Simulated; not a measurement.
The elements of this relaxed trial crystal are hidden behind letters.

```
lattice vectors (Å)
   3.7250   -3.7259    0.0000
   3.7250    3.7259    0.0000
   0.0000    0.0000    6.4704
fractional positions
X 0.0000 0.5000 0.5000
X 0.5000 0.0000 0.5000
X 0.5000 0.5000 0.0000
Z 0.0000 0.0000 0.0000
Q 0.7506 0.2494 0.2487
Q 0.2494 0.7506 0.2487
Q 0.7506 0.2494 0.7513
Q 0.2494 0.7506 0.7513
```

Method: DFT PBE, scalar-relativistic, plane waves, PAW. The final run on the 8-atom cell used 420 eV, a Γ-centred 6×6×6 mesh, 0.10 eV smearing and no spin polarisation.

```
Space group                              : Cmmm (No. 65)
Conventional cell                        : a = 7.450 Å, b = 7.452 Å, c = 6.470 Å
Volume per atom                          : 22.45 Å³
Density                                  : 7.68 g/cm³
Energy over the elements                 : −0.31 eV/atom
Gap on the 6×6×6 mesh of the 8-atom cell : 0 eV (a metal)
```

Energies are uncorrected and count from the elements' standard states at the same level.

Question: X is a d-block element of period 5, Z is a d-block element of period 6 and Q is a p-block element of period 4. Which elements are they?

Answer: X = Pd, Z = Pt, Q = Se, so the formula is Pd3PtSe4. Density times volume gives a mean mass of 7.68 × 22.45/1.6605 = 103.8 u per atom, and this set has 103.8 u. Pd on a site of symmetry 2/m is surrounded by 4 Se at 2.47 Å; Pt has 4 Se at 2.46 Å; Se is surrounded by 1 Pt at 2.46 Å and 3 Pd at 2.47 Å; 1 more site not described. Other sets within the hints have nearly the same mass, so mass alone doesn't settle it; this one was computed.

Spin–orbit coupling, which can matter for Pt, is left out. A later test with randomly moved atoms came back to the same energy, though modes that don't fit the test's cell weren't probed. Another cell of the same search, in P4_2/m, lies 18 meV/atom lower, so this cell isn't the stable form at this level.

Wall-clock times, where recorded: PBE single point (2 runs, 8 atoms), 27 to 28 s each; PBE cell relaxation (3 runs, 8 to 16 atoms), 14 s to 4.1 min each. They ran on one thread of AMD EPYC 9R45 (Zen 5). Launch command: `dft run input.yaml --threads 1 --pin off --max-ram 2560MiB --backend cpu --events-out ev --progress --plain --runs-dir out`. The times give a sense of scale, and aren't a controlled comparison. The hosts were shared with other jobs. The program was a development build.
